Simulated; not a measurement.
**Au: 197Au nuclear quadrupole resonance**

Cell: a structure deposited in the COD, ions relaxed with PBE at fixed cell.

```yaml
crystal:
  lattice:
    - [2.90000, 0.00000, 0.00000]
    - [-1.45000, 2.51147, 0.00000]
    - [0.00000, 0.00000, 4.88000]
  atoms:
    - { symbol: Au, position: [0.33333, 0.66667, 0.75000] }
    - { symbol: Au, position: [0.66667, 0.33333, 0.25000] }
```

Atom numbers follow the list; atoms alike are taken as one site, whose name carries the number of the first.

All values are calculated (DFT, LDA, plane waves and PAW, scalar-relativistic, 420 eV cutoff, Γ-centred 18×18×10 k-points, Fermi–Dirac smearing 0.05 eV), not measured.

197Au: I = 3/2, Q = 547.0 mb (year-2017 value). Static lattice, zero field.

Problem. At which frequencies do the 197Au NQR lines lie?

Solution. For I = 3/2 there is one line, ν = (|C_Q|/2)(1 + η²/3)^½.

| site | atoms | V_zz (10²¹ V/m²) | C_Q (MHz) | η | line frequencies (MHz) |
| --- | --- | --- | --- | --- | --- |
| Au | 1, 2 | 1.02 | 13.6 | 0.00 | 6.78 |

An axis of threefold or higher order runs through Au, so V_zz lies along it and η is zero.

At this cell the LDA pressure is -11 GPa, so with LDA the cell would shrink if it were relaxed. With no gap above 0.1 eV, as in a metal, the gradients can converge slowly in k. Spin–orbit coupling is left out, which by the program's warning shifts gradients at and beside heavy atoms such as Au by some per cent, and by up to a factor of two.

Hardware: 1 thread of Arm Neoverse V1 (aarch64; 8 cores open to the job, memory cap 3.0 GiB, no GPU), a shared host with a load of 0.5 a core. Wall time 12 s, CPU time 12 s, peak memory 0.44 GiB.
